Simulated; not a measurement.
System: Ni3Pb2Se2, a cell derived from the structure in space group 166 by a strain and random displacements, 7 atoms in the cell.

```
Ni Pb Se
1.0
    -2.70988    4.87224   -0.04050
    -5.48478   -0.03754   -0.02658
    -2.70902    1.58492    4.66610
Ni Pb Se
3 2 2
Direct
  0.23975 0.85695 0.26312
  0.76435 0.35682 0.25125
  0.74907 0.85682 0.25268
  0.77382 0.83091 0.75281
  0.25634 0.35646 0.24149
  0.03233 0.13914 0.91171
  0.46015 0.58963 0.58618
```

The calculation used a development build, PBE, plane waves, PAW datasets (generated soft set 1).

Cutoff 420 eV; k-mesh 3×3×3 Γ-centred; Fermi–Dirac smearing of 0.15 eV; starting moments Ni1 2, Ni2 2, Ni3 2 μB; no spin–orbit coupling.

As given, the pressure is 8.11 GPa.

```json
{"atom": "Ni1", "Fx (eV/Å)": "0.088", "Fy (eV/Å)": "-0.357", "Fz (eV/Å)": "-0.549", "moment (μB)": "0.00"}
{"atom": "Ni2", "Fx (eV/Å)": "-0.013", "Fy (eV/Å)": "-0.340", "Fz (eV/Å)": "0.238", "moment (μB)": "0.00"}
{"atom": "Ni3", "Fx (eV/Å)": "-0.226", "Fy (eV/Å)": "0.071", "Fz (eV/Å)": "-0.204", "moment (μB)": "0.00"}
{"atom": "Pb4", "Fx (eV/Å)": "-0.292", "Fy (eV/Å)": "-0.476", "Fz (eV/Å)": "0.018", "moment (μB)": "0.00"}
{"atom": "Pb5", "Fx (eV/Å)": "-0.204", "Fy (eV/Å)": "0.164", "Fz (eV/Å)": "0.086", "moment (μB)": "0.00"}
{"atom": "Se6", "Fx (eV/Å)": "0.308", "Fy (eV/Å)": "0.179", "Fz (eV/Å)": "-0.699", "moment (μB)": "0.00"}
{"atom": "Se7", "Fx (eV/Å)": "0.338", "Fy (eV/Å)": "0.760", "Fz (eV/Å)": "1.110", "moment (μB)": "0.00"}
```

Problem. The cell is scaled to 98 % of its volume at fixed fractional coordinates. What happens?

Solution. The pressure increases by 2.51 GPa to 10.62 GPa, a clamped-ion bulk modulus of about 124 GPa at this volume, and the free energy changes by +21.0 meV/atom.

```
atom  Fx (eV/Å)  Fy (eV/Å)  Fz (eV/Å)  moment (μB)
 Ni1      0.099     -0.374     -0.598         0.00
 Ni2     -0.011     -0.365      0.271         0.00
 Ni3     -0.243      0.076     -0.219         0.00
 Pb4     -0.314     -0.519      0.025         0.00
 Pb5     -0.223      0.184      0.090         0.00
 Se6      0.330      0.197     -0.992         0.00
 Se7      0.362      0.802      1.424         0.00
```

The stress includes the program's correction for the finite plane-wave basis.

All starting moments vanished in the run, so it ended non-magnetic; a magnetic state may lie lower. The k-mesh is coarse, so these values belong to this mesh and can lie far from the converged ones. Spin–orbit coupling is left out, which matters for 6p elements such as Tl, Pb and Bi.
